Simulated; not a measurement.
A relaxed cell of ScH3 is given with its symmetry left out. The cell was found from a structure generator's guess, not taken from experiment.

Method: DFT PBE, scalar-relativistic, plane waves, PAW. Cutoff 420 eV, Γ-centred mesh, Gaussian smearing, no spin polarisation.

```cif
data_structure
_symmetry_space_group_name_H-M 'P 1'
_symmetry_Int_Tables_number 1
_cell_length_a 5.1407
_cell_length_b 5.1407
_cell_length_c 3.1920
_cell_angle_alpha 90.000
_cell_angle_beta 90.000
_cell_angle_gamma 120.000
_cell_volume 73.05
loop_
_atom_site_label
_atom_site_type_symbol
_atom_site_fract_x
_atom_site_fract_y
_atom_site_fract_z
_atom_site_occupancy
Sc1 Sc 0.33333 0.66667 0.75000 1
Sc2 Sc 0.66667 0.33333 0.25000 1
H1 H 0.68248 0.09199 0.75000 1
H2 H 0.40951 0.31752 0.75000 1
H3 H 0.31752 0.90801 0.25000 1
H4 H 0.59049 0.68248 0.25000 1
H5 H 0.90801 0.59049 0.75000 1
H6 H 0.09199 0.40951 0.25000 1
```

Energies over the elements count from the elements' standard structures at the same level (H₂ as a molecule), with no fitted energy shifts.

**Question.** Find its symmetry and describe it.

**Answer.** P6_3/m (No. 176). Conventional cell: a = 5.141 Å, c = 3.192 Å. Around Sc lie 9 H at 2.02–2.05 Å; H is surrounded by 3 Sc at 2.02–2.05 Å, 4 H at 2.22–2.28 Å and 4 H at 2.49 Å.

**Question.** How far does it lie from the elements in energy?

**Answer.** −0.502 eV/atom. A negative formation energy is needed for stability but isn't enough: competing phases decide.

**Question.** Is it a metal?

**Answer.** No, the gap on the 6×6×8 mesh is 2.43 eV.

The last run used a 6×6×8 mesh (in the run's order of axes) for its 8-atom cell and Gaussian smearing of 0.02 eV. Kohn–Sham gaps at this level usually fall short of measured ones. With hydrogen, zero-point motion can shift formation energies by some tens of meV/atom. This cell was reached by moving the atoms of another relaxed cell at random and relaxing again, last within the group found; it had no such test of its own.

Wall times with 8 atoms in the input, where recorded: PBE single point, 2.1 s; PBE cell relaxation, 12 s. They ran on one thread of Arm Neoverse V2. Launch command: `dft run input.yaml --threads 1 --pin off --max-ram 2048MiB --backend cpu --events-out ev --progress --plain --runs-dir out`. This isn't a like-for-like benchmark. The hosts were shared with other jobs. The program was a development build.
